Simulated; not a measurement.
Input and command of a plane-wave DFT calculation:

```yaml
crystal:
  lattice:
    - [0.0, 3.3464805488, 3.3464805488]
    - [3.3464805488, 0.0, 3.3464805488]
    - [3.3464805488, 3.3464805488, 0.0]
  atoms:
    - { symbol: Be, position: [0.0, 0.0, 0.0] }
    - { symbol: I, position: [0.25, 0.25, 0.25] }
    - { symbol: I, position: [0.75, 0.75, 0.75] }
basis:
  ecutwfc: 420
kpoints:
  mp_grid: { grid: [4, 4, 4] }
hamiltonian:
  xc: pbe
scf:
  occupations: { method: gaussian, width: 0.05 }
output:
  forces: true
  stress: true
  eigenvalues: true
```

```bash
dft run input.yaml --threads 1 --pin off --max-ram 2560MiB --backend cpu --events-out ev --progress --plain --runs-dir out
```

Processor: Arm Neoverse V1, 1 thread, on a host shared with other jobs.

How long does it run, and how much memory does it take?

About 1.1 s on 1 thread of Arm Neoverse V1, on a shared host, peak memory 0.29 GiB. It solves 22 bands at 8 k points (the mesh reduced by the symmetry that the task leaves, which can be less than the crystal's) with about 1459 plane waves, in 6 SCF iterations.
